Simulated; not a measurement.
The calculation used DFT PBE, scalar-relativistic, plane waves, PAW. All cells share a 420 eV cutoff and Γ-centred k meshes spaced about 0.3 Å⁻¹ or finer (0.25 for metals, 2π included). No spin polarisation.

A search over trial structures of Nb2SnB2O gave this relaxed cell.

```yaml
crystal:
  lattice:
    - [4.83329, -3.08281, 0.00000]
    - [4.83329, 3.08281, 0.00000]
    - [0.00000, 0.00000, 6.03891]
  atoms:
    - { symbol: Nb, position: [0.08465, 0.52487, 0.75000] }
    - { symbol: Nb, position: [0.52487, 0.08465, 0.25000] }
    - { symbol: Nb, position: [0.47513, 0.91535, 0.75000] }
    - { symbol: Nb, position: [0.91535, 0.47513, 0.25000] }
    - { symbol: Sn, position: [0.82656, 0.17344, 0.75000] }
    - { symbol: Sn, position: [0.17344, 0.82656, 0.25000] }
    - { symbol: B, position: [0.80214, 0.80214, 0.50000] }
    - { symbol: B, position: [0.19786, 0.19786, 0.00000] }
    - { symbol: B, position: [0.19786, 0.19786, 0.50000] }
    - { symbol: B, position: [0.80214, 0.80214, 0.00000] }
    - { symbol: O, position: [0.35184, 0.64816, 0.75000] }
    - { symbol: O, position: [0.64816, 0.35184, 0.25000] }
```

Problem. Is it a true minimum?

Solution. As far as tested, yes. The phonons at Γ show no imaginary mode. (Phonon run: 6×6×6 k mesh, Gaussian smearing of 0.10 eV.) After random moves of the atoms it relaxes back. Other q points weren't tested. The optical modes at Γ run from 54 to 649 cm⁻¹. Around Nb lie 1 O at 1.94 Å, 4 B at 2.28–2.29 Å and 1 Sn at 2.96 Å; around Sn lie 4 B at 2.66 Å, 1 O at 2.93 Å and 2 Nb at 2.96 Å; B has 4 Nb at 2.28–2.29 Å and 2 Sn at 2.66 Å; around O lie 2 Nb at 1.94 Å and 1 Sn at 2.93 Å.

Phonons of metals hang on the k mesh and the smearing.

Wall-clock times, where recorded: PBE cell relaxation (12 atoms), 5.1 min on one thread; PBE phonon run, 14 min on 3 threads. They ran on Arm Neoverse V1. Launch command of the longer: `dft run input.yaml --threads 3 --pin off --max-ram 7680MiB --backend cpu --events-out ev --progress --plain --runs-dir out`. This isn't a like-for-like benchmark. The hosts were shared, and the program was a development build.
